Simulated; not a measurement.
Optical constants of Be3NF3

The calculation used an electronic-structure code, DFT PBE, scalar-relativistic, plane waves, PAW. Cutoff 420 eV, 6×6×6 k-points (Γ-centred), Gaussian smearing of 0.01 eV. No spin polarisation.

Relaxed structure:
```
CELL_PARAMETERS angstrom
3.67876 0.00000 0.00000
0.00000 3.67876 0.00000
0.00000 0.00000 3.67876
ATOMIC_POSITIONS crystal
Be 0.00000 0.50000 0.50000
Be 0.50000 0.00000 0.50000
Be 0.50000 0.50000 0.00000
N 0.50000 0.50000 0.50000
F 0.50000 0.00000 0.00000
F 0.00000 0.50000 0.00000
F 0.00000 0.00000 0.50000
```

The cell was built by swapping an element in a database structure (itself possibly hypothetical) and relaxing; it need not be the stable form of this composition.

Independent-particle response (no local fields, no excitons) on a 10×10×10 mesh, broadened by 0.1 eV. Light polarised along y.

**Question.** Tabulate ε₁ and ε₂ against photon energy.

**Answer.**
| E (eV) | ε₁ | ε₂ |
| --- | --- | --- |
| 0.3 | 3.25 | 0.00 |
| 0.6 | 3.25 | 0.00 |
| 0.9 | 3.26 | 0.00 |
| 1.2 | 3.27 | 0.00 |
| 1.5 | 3.28 | 0.00 |
| 1.8 | 3.30 | 0.00 |
| 2.1 | 3.32 | 0.00 |
| 2.4 | 3.34 | 0.00 |
| 2.7 | 3.37 | 0.00 |
| 3.0 | 3.40 | 0.00 |
| 3.3 | 3.44 | 0.00 |
| 3.6 | 3.48 | 0.00 |
| 3.9 | 3.53 | 0.00 |
| 4.2 | 3.59 | 0.00 |
| 4.5 | 3.66 | 0.00 |
| 4.8 | 3.73 | 0.00 |
| 5.1 | 3.82 | 0.00 |
| 5.4 | 3.93 | 0.00 |
| 5.7 | 4.07 | 0.00 |
| 6.0 | 4.24 | 0.00 |
| 6.3 | 4.50 | 0.00 |
| 6.6 | 4.98 | 0.22 |
| 6.9 | 5.07 | 0.60 |
| 7.2 | 5.17 | 0.84 |
| 7.5 | 5.37 | 1.06 |
| 7.8 | 5.64 | 1.57 |
| 8.1 | 5.72 | 2.13 |
| 8.4 | 5.61 | 3.04 |
| 8.7 | 5.11 | 3.46 |
| 9.0 | 4.68 | 4.49 |
| 9.3 | 2.60 | 4.16 |
| 9.6 | 2.79 | 3.01 |
| 9.9 | 3.20 | 3.06 |
| 10.2 | 2.72 | 3.09 |
| 10.5 | 2.72 | 2.76 |
| 10.8 | 2.88 | 2.72 |
| 11.1 | 2.89 | 2.38 |
| 11.4 | 3.41 | 2.54 |
| 11.7 | 4.16 | 3.19 |
| 12.0 | 3.01 | 4.86 |

**Question.** Where is the highest local maximum of ε₂ between 0.3 and 12 eV?

**Answer.** At 9.1 eV, where ε₂ = 4.8.

**Question.** How do the static value and the gaps compare?

**Answer.** ε₁(0) = 3.25; on the self-consistent k mesh the Kohn–Sham gap is 6.54 eV and the least direct gap 6.54 eV.

Run time: the PBE single point behind this (7 atoms in its input) took 18 s of wall time on one thread (processor not recorded). The program was a development build.
